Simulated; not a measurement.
# Two states of NiF₂

```yaml
crystal:
  lattice:
    - [9.26653, 0.00000, 0.00000]
    - [-0.18642, 4.73761, 0.00000]
    - [0.00000, 0.00000, 9.59967]
  atoms:
    - { symbol: Ni, position: [0.59159, 0.02185, 0.11545] }
    - { symbol: Ni, position: [0.32538, 0.51379, 0.04302] }
    - { symbol: F, position: [0.92186, 0.30930, 0.01466] }
    - { symbol: F, position: [0.17827, 0.23392, 0.10839] }
    - { symbol: F, position: [0.72605, 0.69695, 0.09970] }
    - { symbol: F, position: [0.46015, 0.78733, 0.01057] }
```

The numbers come from plane-wave PAW DFT: PBEsol, 420 eV, 2×4×1 (shifted by 0.5, 0, 0 steps) k points, fermi-dirac occupations (width 0.1 eV). Nothing was relaxed.

State A: Ni1 down, Ni2 up, F3 up (collinear spin). State B: Ni1 up, Ni2 up, F3 up (collinear spin).

**Question.** Compare the two self-consistent states.

**Answer.** State B is lower by 11.3 meV an atom at zero smearing.

| state | free energy (meV/atom) | largest moment in a small sphere (μB) | net moment (μB/cell) | gap on mesh (eV) | pressure (GPa) | largest force (eV/Å) |
| --- | --- | --- | --- | --- | --- | --- |
| A | 11.6 | 1.23 | 0.67 | 0.05 (under the smearing) | -2.2 | 3.51 |
| B | 0.0 | 1.28 | 4.00 | metal | -2.2 | 3.48 |

Origin: a slab in vacuum, so it need not be a known compound. Caveats: the exchange-correlation potential is rough where the density is thin; semilocal functionals often miss the gap of such magnets; the k mesh is coarse if the cell is a metal; atoms or cell far from equilibrium; stress is the mean over slab and vacuum.

Of two timed runs behind this (inputs of 6 atoms), the shorter took 2.2 min of wall time and the longer 2.5 min, on one thread (processor not recorded). The program was a development build.
